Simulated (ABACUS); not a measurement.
A run of ABACUS 3.10.1 is set up as follows.

INPUT

```
INPUT_PARAMETERS
suffix              TaP
calculation         scf
basis_type          pw
pseudo_dir          ./
symmetry            1
dft_functional      pbe
ecutwfc             58
pseudo_rcut         7
nspin               1
nbands              13
ks_solver           dav
smearing_method     fd
smearing_sigma      0.00367493
scf_thr             1e-08
scf_nmax            100
mixing_type         broyden
mixing_beta         0.7
cal_force           1
cal_stress          1
out_chg             1
out_pot             2
out_elf             1
```

File STRU:

```
ATOMIC_SPECIES
Ta 180.9479 Ta.upf
P 30.9738 P.upf

LATTICE_CONSTANT
1.8897261246

LATTICE_VECTORS
2.9187000000 0.0000000000 0.0000000000
-1.4593500000 2.5276700000 0.0000000000
0.0000000000 0.0000000000 4.9506700000

ATOMIC_POSITIONS
Direct

Ta
0.0
1
0.0000000000 0.0000000000 0.5000000000 1 1 1

P
0.0
1
0.0000000000 0.0000000000 0.0000000000 1 1 1
```

KPT

```
K_POINTS
0
Gamma
10 10 6 0 0 0
```

Potentials or basis: PseudoDojo NC SR 0.4.1 PBE standard, plane waves.

Run with:

```bash
$ OMP_NUM_THREADS=1 mpirun -np 4 abacus > log
```

Q: What does it give for the band gap on the k mesh?

A: None (metal or under the smearing width).

Q: Estimate the pressure.

A: -0.3 GPa.

Stress tensor (GPa, compression positive):
```
-0.90  0.00  0.00
 0.00 -0.90  0.00
 0.00  0.00  0.89
```

Spin-orbit coupling is left out, which matters for the levels of Ta.

Time and hardware: the PBE single point behind this (2 atoms in its input) took 13 s on 4 MPI ranks of Intel Xeon Platinum 8259CL (Skylake/Cascade Lake). The host was shared with other jobs, which can slow a run.
